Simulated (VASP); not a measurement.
Re (an interface model): single point with PBE

The system is Re (an interface model).

```
CELL_PARAMETERS angstrom
2.77576 0.00000 0.00000
-1.38788 2.40388 0.00000
0.00000 0.00000 26.88679
ATOMIC_POSITIONS crystal
Re 0.00000 0.00000 0.99989
Re 0.33333 0.66667 0.08377
Re 0.00000 0.00000 0.16623
Re 0.33333 0.66667 0.25011
Re 0.66667 0.33333 0.33322
Re 0.00000 0.00000 0.41711
Re 0.66667 0.33333 0.49956
Re 0.00000 0.00000 0.58344
Re 0.33333 0.66667 0.66656
Re 0.66667 0.33333 0.75044
Re 0.33333 0.66667 0.83289
Re 0.66667 0.33333 0.91678
```

The cell was built by a generator and needn't be a form met in nature.

* Program: VASP 6.6.1
* Task: single point
* Functional: PBE
* Potentials or basis: VASP PAW PBE potentials, release 64 (Re)
* Cutoff: 520 eV
* k mesh: 28 × 28 × 5
* Occupations: methfessel-paxton, width 0.1 eV
* Spin: no spin polarisation

| Quantity | Value |
| --- | --- |
| Pressure | -0.1 GPa |
| Largest force | 0.019 eV/Å |
| Band gap on the k mesh | none (metal or under the smearing width) |

Forces in eV/Å, atoms in the order of the input:
```
Re   0.000  0.000 -0.011
Re   0.000  0.000 -0.019
Re   0.000  0.000  0.019
Re   0.000  0.000  0.011
Re   0.000  0.000 -0.011
Re   0.000  0.000 -0.019
Re   0.000  0.000  0.019
Re   0.000  0.000  0.011
Re   0.000  0.000 -0.011
Re   0.000  0.000 -0.019
Re   0.000  0.000  0.019
Re   0.000  0.000  0.011
```

Stress tensor (GPa, compression positive):
```
-0.35  0.00  0.00
 0.00 -0.35  0.00
 0.00  0.00  0.34
```

Levels at points of the mesh, in eV from the Fermi level:
```csv
k point,band 37,band 38,band 39,band 40,band 41,band 42,band 43,band 44,band 45,band 46
"(0.00, 0.00, 0.00)",-1.51,-1.51,-1.51,-1.28,-1.28,-1.06,-1.06,-1.06,-1.06,-0.39
"(0.50, 0.00, 0.00)",0.20,0.34,0.55,0.55,0.87,1.78,1.78,1.81,1.81,3.30
```

Run time: 14 min on 8 MPI ranks on Intel(R) Xeon(R) 6975P-C (Granite Rapids), on a shared host, peak memory 2.1 GiB a rank.

Spin-orbit coupling is left out, which matters for the levels of Re.
